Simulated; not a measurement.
# Polymorphs of Sc3InB

Theory: DFT PBE, scalar-relativistic, plane waves, PAW. All cells share a 420 eV cutoff and Γ-centred k meshes spaced at most about 0.3 Å⁻¹ (about 0.25 or finer for metals, 2π included). No spin polarisation.

Energies over the elements count from the elements' standard structures at the same level, with no fitted energy shifts.

Temperature and zero-point effects are left out. The comparison covers the computed candidates alone.

Invented guesses and database cells were relaxed alike, and ends that match in structure were merged. ΔE counts from the first row. Coordination counts In or Sc atoms around B (for each partner element, those within 1.25 times its shortest distance or 1.15 times the sum of covalent radii, where it is the nearest in units of that sum or under 1.3; a plus sign parts groups by distance over the sum of covalent radii). The ends were matched against large subsets of the Crystallography Open Database and the Materials Project, so a missing match doesn't prove that a structure is unreported.

| # | reached from | type and space group | atoms | Å³/atom | coordination | ΔE (meV/atom) | gap on mesh (eV) | in databases |
| --- | --- | --- | --- | --- | --- | --- | --- | --- |
| 1 | a cell as deposited in COD | antiperovskite, Pm-3m (No. 221) | 5 | 20.6 | B 6 | 0 | 0.00 | COD |
| 2 | random cell | I4mm (No. 107) | 5 | 20.7 | B 5+1 | 156 | 0.00 | no match |
| 3 | NaBPt3 type (P6/mmm) | P6/mmm (No. 191) | 10 | 20.5 | B 6 | 246 | 0.00 | no match |

The lowest: Space group Pm-3m (No. 221), cubic, a = 4.688 Å. Sc has 2 B at 2.34 Å, 4 In at 3.32 Å and 8 Sc at 3.32 Å; In is surrounded by 12 Sc at 3.32 Å; B is surrounded by 6 Sc at 2.34 Å. Its energy over the elements is −0.41 eV/atom. It is a structure that the Crystallography Open Database (COD) lists.

```cif
data_structure
_symmetry_space_group_name_H-M 'P 1'
_symmetry_Int_Tables_number 1
_cell_length_a 4.6884
_cell_length_b 4.6884
_cell_length_c 4.6884
_cell_angle_alpha 90.000
_cell_angle_beta 90.000
_cell_angle_gamma 90.000
_cell_volume 103.06
loop_
_atom_site_label
_atom_site_type_symbol
_atom_site_fract_x
_atom_site_fract_y
_atom_site_fract_z
_atom_site_occupancy
Sc1 Sc 0.00000 0.50000 0.50000 1
Sc2 Sc 0.50000 0.00000 0.50000 1
Sc3 Sc 0.50000 0.50000 0.00000 1
In1 In 0.00000 0.00000 0.00000 1
B1 B 0.50000 0.50000 0.50000 1
```

The second: Space group I4mm (No. 107), tetragonal, a = 4.711 Å, c = 9.348 Å. Around Sc on a site of symmetry 2mm lie 2 B at 2.36 Å, 8 Sc at 3.22–3.42 Å and 4 In at 3.27–3.37 Å; around Sc on a site of symmetry 4mm lie 1 B at 2.19 Å, 4 Sc at 3.22 Å, 4 In at 3.33 Å and 4 Sc at 3.42 Å; In is surrounded by 1 B at 2.42 Å and 12 Sc at 3.27–3.37 Å; B is surrounded by 1 Sc at 2.19 Å, 4 Sc at 2.36 Å and 1 In at 2.42 Å. Counting In or Sc atoms around B, the first has B 6 and the second has B 5+1. Cells relaxed within their symmetry can be saddle points. Some structure types and database cells were kept out of the candidates from the start, so a known form may be missing.
